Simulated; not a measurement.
**7 guesses for Li₃Si₂N and where they end**

The calculation used DFT PBE, scalar-relativistic, plane waves, PAW. All cells share a 420 eV cutoff and Γ-centred k meshes spaced at most about 0.3 Å⁻¹ (about 0.25 or finer for metals, 2π included). Collinear spin in cells that started with moments and kept them past the coarse steps, no spin elsewhere.

Each guess was relaxed in cell and atoms at zero pressure, within the symmetry of its start. Temperature and zero-point effects are left out. Coordination counts Li or Si atoms around N (for each partner element, those within 1.25 times its shortest distance or 1.15 times the sum of covalent radii, where it is the nearest in units of that sum or under 1.3; a plus sign parts groups by distance over the sum of covalent radii; the shortest distance is added where it exceeds 1.18 times the sum of covalent radii).

| guess | made from | start group | V start (Å³/atom) | end group | V end (Å³/atom) | coordination at the end | gap on mesh (eV) | largest moment (μB) | E over the lowest end (meV/atom) |
| --- | --- | --- | --- | --- | --- | --- | --- | --- | --- |
| 1 | random cell | Cmmm | 15.2 | Cmmm | 16.2 | N 2+6 | 0 | - | 89 |
| 2 | random cell | P-62m | 12.1 | ? | ? | ? | ? | ? | ? |
| 3 | Li2AgF3 type | P-3m1 | 10.2 | P-3m1 | 12.6 | N 6 | 0 | - | 266 |
| 4 | NdB2Rh3 type | P6/mmm | 11.9 | P6/mmm | 13.2 | N 6 from 2.7 Å | 0 | - | 712 |
| 5 | random cell | P6/mmm | 8.3 | P6/mmm | 26.4 | N 6+12 from 4.3 Å | 0 | 1.8 | 1189 |
| 6 | random cell | R-3m | 12.9 | R-3m | 12.9 | N 2+6 | 0 | - | 0 |
| 7 | Er2Co3Cu type | R-3m | 12.3 | R-3m | 11.8 | N 6 | 0 | - | 259 |

Guess 2 as it starts:

```xyz
6
Lattice="4.1575 0.0000 0.0000 -2.0787 3.6005 0.0000 0.0000 0.0000 4.8632" Properties=species:S:1:pos:R:3 pbc="T T T"
Li    1.5350    0.0000    2.4316
Li   -0.7675    1.3294    2.4316
Li    1.3112    2.2711    2.4316
Si    0.0000    0.0000    3.4102
Si    0.0000    0.0000    1.4530
N     0.0000    0.0000    0.0000
```

Question: Fill in the missing row: what does this guess relax into, and where does it rank?

Answer: It ends in space group P-62m (No. 189), with a = 5.134 Å, c = 5.964 Å, 22.7 Å³/atom and no gap, without spin. It lies 273 meV/atom over the lowest end, within the noise of guess 3 and below guess 4. Counting Li or Si atoms around N, this end has N 2 and the lowest (guess 6) has N 2+6.

```
Li Si N
1.0
     5.13371    0.00000    0.00000
    -2.56686    4.44592    0.00000
     0.00000    0.00000    5.96360
Li Si N
3 2 1
Cartesian
  2.4233 0.0000 2.9818
  -1.2116 2.0986 2.9818
  1.3552 2.3473 2.9818
  0.0000 0.0000 4.3002
  0.0000 0.0000 1.6634
  0.0000 0.0000 0.0000
```

Formation energies are uncorrected and refer to the elements' standard structures at the same level (N₂ as a molecule).

Question: Is the lowest end bound against the elements?

Answer: Yes: its formation energy is −0.06 eV/atom. It lies below the elements, which doesn't yet make it stable against other compounds or structures.

For metals, differences of a few meV/atom aren't resolved. The zero gap of P-62m may come from the functional, which often closes small gaps, or the cell may be a true semimetal. A magnetic state wasn't ruled out in cells without spin, among them P-3m1, P6/mmm at 13.2 Å³/atom. The magnetic state reached may not be the lowest. Cells relaxed within their symmetry can be saddle points. A lower structure may well exist outside this small set. Some types were kept out of the candidates beforehand, so the set may lack a known form.

Cost: 7 of the runs behind this (PBE cell relaxation; inputs of 6 atoms) took 10 to 26 s of wall time each (median 16 s), on one thread of AMD EPYC 9R45 (Zen 5). Launch command: `dft run input.yaml --threads 1 --pin off --max-ram 2560MiB --backend cpu --events-out ev --progress --plain --runs-dir out`. The hosts were shared, so the times are rough. The program was a development build.
